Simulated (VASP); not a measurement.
# VASP 6.6.1, r²SCAN single-point calculation, CuCl (zincblende)

INCAR

```
LASPH = .TRUE.
LWAVE = .FALSE.
METAGGA = R2SCAN
LCHARG = .TRUE.
ISMEAR = 0
LREAL = .FALSE.
ISIF = 2
IBRION = -1
ALGO = Normal
NELM = 120
NBANDS = 16
SIGMA = 0.01
PREC = Accurate
LELF = .TRUE.
EDIFF = 1E-7
NSW = 0
ENCUT = 520
```

KPOINTS

```
KPOINTS created by Atomic Simulation Environment
0
Gamma
8 8 8
0 0 0
```

KPOINTS_OPT

```
special points
6
Reciprocal
0.0000000000 0.0000000000 0.0000000000 1
-0.5000000000 -0.5000000000 0.0000000000 1
-0.3750000000 -0.3750000000 0.2500000000 1
-0.3750000000 0.0000000000 0.3750000000 1
0.0000000000 0.0000000000 0.5000000000 1
-0.5000000000 -0.2500000000 0.2500000000 1
```

POSCAR

```
Cu Cl
 1.0000000000000000
    -0.0000000000000000    2.6787561796253239    2.6787561796253239
     2.6787561796253239   -0.0000000000000000    2.6787561796253239
     2.6787561796253239    2.6787561796253239   -0.0000000000000000
 Cu  Cl
   1   1
Cartesian
 -0.0000000000000000  0.0000000000000000 -0.0000000000000000
  1.3393780898126619  1.3393780898126619  1.3393780898126619
```

VASP ran with the recommended PBE PAW datasets (18 valence electrons in the cell).

Command

```
mpirun -np 1 vasp_std
```

OSZICAR

```
N       E                     dE             d eps       ncg     rms          rms(c)
DAV:   1     0.101312866222E+03    0.10131E+03   -0.84711E+03   952   0.138E+03
DAV:   2    -0.126215565504E+02   -0.11393E+03   -0.10296E+03  1032   0.270E+02
DAV:   3    -0.216094171152E+02   -0.89879E+01   -0.88696E+01  1192   0.799E+01
DAV:   4    -0.218120511159E+02   -0.20263E+00   -0.20250E+00  1144   0.114E+01
DAV:   5    -0.218194603216E+02   -0.74092E-02   -0.74086E-02  1256   0.244E+00    0.627E+00
DAV:   6    -0.182892173481E+02    0.35302E+01   -0.50654E+00   960   0.545E+01    0.443E+00
DAV:   7    -0.179725443564E+02    0.31667E+00   -0.88806E-01  1064   0.274E+01    0.238E+00
DAV:   8    -0.179847617437E+02   -0.12217E-01   -0.30642E-01  1120   0.136E+01    0.120E+00
DAV:   9    -0.179673957829E+02    0.17366E-01   -0.61219E-02  1200   0.707E+00    0.148E-01
DAV:  10    -0.179679770227E+02   -0.58124E-03   -0.33455E-03  1168   0.514E-01    0.117E-01
DAV:  11    -0.179677508935E+02    0.22613E-03   -0.77310E-04  1312   0.507E-01    0.740E-02
DAV:  12    -0.179676589468E+02    0.91947E-04   -0.50228E-04  1504   0.484E-01    0.747E-02
DAV:  13    -0.179676321260E+02    0.26821E-04   -0.13809E-04  1280   0.159E-01    0.344E-02
DAV:  14    -0.179676304969E+02    0.16291E-05   -0.16081E-05  1408   0.947E-02    0.760E-03
DAV:  15    -0.179676299382E+02    0.55872E-06   -0.17652E-06  1408   0.109E-02    0.580E-03
DAV:  16    -0.179676309831E+02   -0.10449E-05   -0.12008E-06  1232   0.126E-02    0.120E-03
DAV:  17    -0.179676309076E+02    0.75453E-07   -0.35699E-08   616   0.212E-03
   1 F= -.17967631E+02 E0= -.17967631E+02  d E =-.247205E-62
       N       E                     dE             ncg
DAV:   1     0.939666048948E+03   -0.24186E+04      192
DAV:   2     0.295831784434E+03   -0.64383E+03      216
DAV:   3     0.249890177712E+03   -0.45942E+02      248
DAV:   4     0.248779285859E+03   -0.11109E+01      232
DAV:   5     0.248742645654E+03   -0.36640E-01      256
DAV:   6     0.248741046765E+03   -0.15989E-02      240
DAV:   7     0.248740960511E+03   -0.86254E-04      296
DAV:   8     0.248740960364E+03   -0.14660E-06      224
DAV:   9     0.248740960363E+03   -0.16667E-08      168
```

From OUTCAR

```
k-points           NKPTS =     29   k-points in BZ     NKDIM =     29   number of bands    NBANDS=     16

   NELECT =      18.0000    total number of electrons

   dimension x,y,z NGX =    28 NGY =   28 NGZ =   28
   dimension x,y,z NGXF=    56 NGYF=   56 NGZF=   56

  energy-cutoff  :      520.00
  volume of cell :       38.44
      direct lattice vectors                 reciprocal lattice vectors
     0.000000000  2.678756180  2.678756180    -0.186653792  0.186653792  0.186653792
     2.678756180  0.000000000  2.678756180     0.186653792 -0.186653792  0.186653792
     2.678756180  2.678756180  0.000000000     0.186653792  0.186653792 -0.186653792

 k-points in reciprocal lattice and weights: KPOINTS created by Atomic Simulation Env
   0.00000000  0.00000000  0.00000000       0.002
   0.12500000  0.00000000  0.00000000       0.016
   0.25000000  0.00000000  0.00000000       0.016
   0.37500000  0.00000000  0.00000000       0.016
   0.50000000  0.00000000  0.00000000       0.008
   0.12500000  0.12500000  0.00000000       0.012
   0.25000000  0.12500000  0.00000000       0.047
   0.37500000  0.12500000  0.00000000       0.047
   ...

 E-fermi :   4.1315

 k-point     1 :       0.0000    0.0000    0.0000
  band No.  band energies     occupation
      1     -13.9930      2.00000
      2      -1.3089      2.00000
      3      -1.3089      2.00000
      4      -1.3089      2.00000
      5       2.4499      2.00000
      6       2.4499      2.00000
      7       4.0158      2.00000
      8       4.0159      2.00000
      9       4.0159      2.00000
     10       4.9700      0.00000
     11      11.2154      0.00000
     12      11.2155      0.00000
     13      11.2155      0.00000
     14      16.2686      0.00000
     15      16.2686      0.00000
     16      17.3764      0.00000

 k-point     2 :       0.1250    0.0000    0.0000
  band No.  band energies     occupation
      1     -13.9270      2.00000
      2      -1.6128      2.00000
      3      -1.3040      2.00000
      4      -1.3039      2.00000
      5       2.4403      2.00000
      6       2.4403      2.00000
      7       3.6567      2.00000
      8       3.9382      2.00000
      9       3.9383      2.00000
     10       5.6225      0.00000
     11      10.8459      0.00000
     12      11.4305      0.00000
     13      11.4307      0.00000
     14      15.6846      0.00000
     15      15.6846      0.00000
     16      17.7417      0.00000

 k-point     3 :       0.2500    0.0000    0.0000
  band No.  band energies     occupation
      1     -13.7613      2.00000
      2      -2.2624      2.00000
      3      -1.2948      2.00000
      4      -1.2948      2.00000
      5       2.4407      2.00000
      6       2.4408      2.00000
      7       3.1422      2.00000
      8       3.7434      2.00000
      9       3.7435      2.00000
     10       6.6729      0.00000
     11      10.4941      0.00000
     12      11.7364      0.00000
     13      11.7366      0.00000
     14      15.4586      0.00000
     15      15.4586      0.00000
     16      16.8146      0.00000

 k-point     4 :       0.3750    0.0000    0.0000
  band No.  band energies     occupation
      1     -13.5857      2.00000
      2      -2.8383      2.00000
      3      -1.2894      2.00000
      4      -1.2894      2.00000
      5       2.4864      2.00000
      6       2.4866      2.00000
      7       2.7313      2.00000
      8       3.5223      2.00000
      9       3.5224      2.00000
     10       7.2605      0.00000
     11      10.8893      0.00000
     12      11.6888      0.00000
     13      11.6889      0.00000
     14      16.3949      0.00000
     15      16.5010      0.00000
     16      16.5011      0.00000

 k-point     5 :       0.5000    0.0000    0.0000
  band No.  band energies     occupation
      1     -13.5097      2.00000
      2      -3.0633      2.00000
      3      -1.2884      2.00000
      4      -1.2883      2.00000
      5       2.5264      2.00000
      6       2.5266      2.00000
      7       2.5737      2.00000
      8       3.4144      2.00000
      9       3.4146      2.00000
     10       7.3666      0.00000
     11      11.3025      0.00000
     12      11.5982      0.00000
     13      11.5983      0.00000
     14      16.5115      0.00000
     15      17.7083      0.00000
     16      17.7084      0.00000

 k-point     6 :       0.1250    0.1250    0.0000
  band No.  band energies     occupation
      1     -13.9051      2.00000
      2      -1.6476      2.00000
      3      -1.3304      2.00000
      4      -1.3303      2.00000
      5       2.3902      2.00000
      6       2.4792      2.00000
      7       3.7355      2.00000
      8       3.8132      2.00000
      9       3.8133      2.00000
     10       5.8412      0.00000
     11      10.5079      0.00000
     12      11.6519      0.00000
     13      11.6520      0.00000
     14      14.5700      0.00000
     15      16.4092      0.00000
     16      18.6845      0.00000

 k-point     7 :       0.2500    0.1250    0.0000
  band No.  band energies     occupation
      1     -13.7726      2.00000
      2      -2.1170      2.00000
      3      -1.3467      2.00000
      4      -1.3416      2.00000
      5       2.3508      2.00000
      6       2.5032      2.00000
      7       3.2991      2.00000
      8       3.6000      2.00000
      9       3.7114      2.00000
     10       6.7699      0.00000
     11      10.0962      0.00000
     12      11.7908      0.00000
     13      12.0917      0.00000
     14      14.1131      0.00000
     15      16.3521      0.00000
     16      18.3896      0.00000

 k-point     8 :       0.3750    0.1250    0.0000
  band No.  band energies     occupation
      1     -13.5992      2.00000
      2      -2.6450      2.00000
      3      -1.4034      2.00000
      4      -1.3342      2.00000
      5       2.3780      2.00000
      6       2.5345      2.00000
      7       2.8222      2.00000
      8       3.3982      2.00000
      9       3.5181      2.00000
     10       7.6056      0.00000
     11      10.2621      0.00000
     12      11.4765      0.00000
     13      12.1758      0.00000
     14      15.1195      0.00000
     15      17.0287      0.00000
     16      17.7109      0.00000

 k-point     9 :       0.5000    0.1250    0.0000
  band No.  band energies     occupation
      1     -13.4882      2.00000
      2      -2.9395      2.00000
      3      -1.4782      2.00000
      4      -1.3112      2.00000
      5       2.4310      2.00000
      6       2.5331      2.00000
      7       2.5977      2.00000
      8       3.3131      2.00000
      9       3.3324      2.00000
     10       7.8806      0.00000
     11      10.4879      0.00000
     12      11.7838      0.00000
     13      11.9990      0.00000
     14      16.3198      0.00000
     15      17.7313      0.00000
     16      17.8979      0.00000

 k-point    10 :      -0.3750    0.1250    0.0000
  band No.  band energies     occupation
      1     -13.5134      2.00000
      2      -2.8656      2.00000
      3      -1.5133      2.00000
      4      -1.2825      2.00000
      5       2.4539      2.00000
      6       2.4857      2.00000
      7       2.6613      2.00000
      8       3.2362      2.00000
      9       3.4767      2.00000
     10       7.8701      0.00000
     11      10.5915      0.00000
     12      11.5447      0.00000
     13      11.9413      0.00000
     14      16.1599      0.00000
     15      17.2161      0.00000
     16      18.0442      0.00000

 k-point    11 :      -0.2500    0.1250    0.0000
  band No.  band energies     occupation
      1     -13.6575      2.00000
      2      -2.4668      2.00000
      3      -1.4784      2.00000
      4      -1.2665      2.00000
      5       2.3876      2.00000
      6       2.5075      2.00000
      7       2.9660      2.00000
      8       3.3503      2.00000
      9       3.7149      2.00000
     10       7.4257      0.00000
     11      10.4564      0.00000
     12      11.3057      0.00000
     13      11.9665      0.00000
     14      14.7942      0.00000
     15      16.7277      0.00000
     16      17.9055      0.00000

 k-point    12 :      -0.1250    0.1250    0.0000
  band No.  band energies     occupation
      1     -13.8276      2.00000
      2      -1.9529      2.00000
      3      -1.3869      2.00000
      4      -1.2762      2.00000
      5       2.3929      2.00000
      6       2.4727      2.00000
      7       3.4272      2.00000
      8       3.5953      2.00000
      9       3.9009      2.00000
     10       6.4046      0.00000
     11      10.4976      0.00000
     12      11.5930      0.00000
     13      11.6815      0.00000
     14      14.7438      0.00000
     15      15.8391      0.00000
     16      18.6287      0.00000

 ...

  Total        0.0168499      0.0168499      0.0168499      0.0000000      0.0000000      0.0000000
  in kB        0.7022291      0.7022291      0.7022291      0.0000000      0.0000000      0.0000000
  external PRESSURE =       0.7022291 kB  Pullay stress =       0.0000000 kB

 POSITION                                       TOTAL-FORCE (eV/Angst)
 -----------------------------------------------------------------------------------
      0.00000      0.00000      0.00000         0.000000      0.000000      0.000000
      1.33938      1.33938      1.33938        -0.000000     -0.000000     -0.000000
 -----------------------------------------------------------------------------------
    total drift:                                0.000033      0.000033      0.000033

  FREE ENERGIE OF THE ION-ELECTRON SYSTEM (eV)
  ---------------------------------------------------
  free  energy   TOTEN  =       -17.9676309076 eV

  energy  without entropy=      -17.9676309076  energy(sigma->0) =      -17.96763091
```

```json
{"gap between bands v and c": "0.95 eV", "least direct gap": "0.95 eV", "pressure": "0.1 GPa"}
```

Band v is the last that the valence electrons fill when counted band by band, and c is the next.

The run took about 61 s on one core of a shared host (Intel Xeon Platinum 8488C) and held 0.18 GiB at most.
